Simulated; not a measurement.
## Polar CaO (111) films against thickness: cost of one run

Plane-wave DFT, PBE, built-in PAW. The cell holds 8 atoms.

input.yaml

```yaml
crystal:
  lattice:
    - [3.40118362, 0.0, 0.0]
    - [-1.70059181, 2.94551142, 0.0]
    - [0.0, 0.0, 27.7196917818]
  atoms:
    - { symbol: Ca, position: [0.66666667, 0.33333333, 0.3246789348] }
    - { symbol: O, position: [0.0, 0.0, 0.3747706677] }
    - { symbol: Ca, position: [0.33333333, 0.66666667, 0.4248624006] }
    - { symbol: O, position: [0.66666667, 0.33333333, 0.4749541335] }
    - { symbol: Ca, position: [0.0, 0.0, 0.5250458665] }
    - { symbol: O, position: [0.33333333, 0.66666667, 0.5751375994] }
    - { symbol: Ca, position: [0.66666667, 0.33333333, 0.6252293323] }
    - { symbol: O, position: [0.0, 0.0, 0.6753210652] }
kpoints:
  mp_grid: { grid: [12, 12, 1] }
hamiltonian:
  xc: pbe
scf:
  occupations: { method: fermi_dirac, width: 0.03 }
  convergence: { dr2_threshold: 1.0e-09 }
efield:
  axis: 3
  dipole_correction: true
  ramp_position: 0.97
  ramp_width: 0.06
relax:
  f_tol: 0.01
  max_steps: 100
output:
  write_potential: true
  write_density: true
  volumetric_format: npy
```

The run is started by

```
$ dft run input.yaml --threads 4 --pin off --max-ram 6144MiB --backend cpu --events-out ev --progress --plain --runs-dir out
```

The cutoff in use is 420 eV. For reference, a run of the same kind (12 atoms, 19 k-points, 60 bands and 6,519 plane waves; 192 SCF cycles) took 1.7 min and 0.85 GiB on the same hardware.

Q: Estimate wall time and peak memory on 4 threads of Arm Neoverse V2, shared host.

A cutoff of 420 eV is a sphere of radius 10.5 Å⁻¹, so a cell of 278 Å³ holds about V·G³/6π² = 5,427 plane waves. At two electrons a band, the 64 electrons need 32 bands, and 8 more are carried. Symmetry cuts the 12×12×1 mesh from 144 to 19 points. The run has 19 k-points, 40 bands and 5,433 plane waves. Taking the work of a cycle as k-points × spins × bands × plane waves, that is 0.56 times the reference, or 57 s at the reference's 192 cycles. The run needed 165 SCF cycles over 8 ionic steps, which makes it about 49 s. One copy of the wavefunctions takes 0.062 GiB at 16 bytes a coefficient, against 0.11 GiB in the reference; grids, projectors and work arrays come on top. Measured: about 46 s, with a peak of 0.64 GiB. The estimate holds within 25 %.

[Logs are printed without paths, hosts, clocks, repeated set-up lines and the standing remarks that a program may print on its own settings, such as how far it seeks lower states.]

[Hosts, paths, dates, database ids (printed as entryN), source tags and the programs' standing remarks are cut or masked in the printed files.]

[Maps of the electrostatic potential energy from the program leave out the sawtooth potential of an applied field or a dipole correction, so their vacuum need not be flat; planar profiles and work functions include it.]
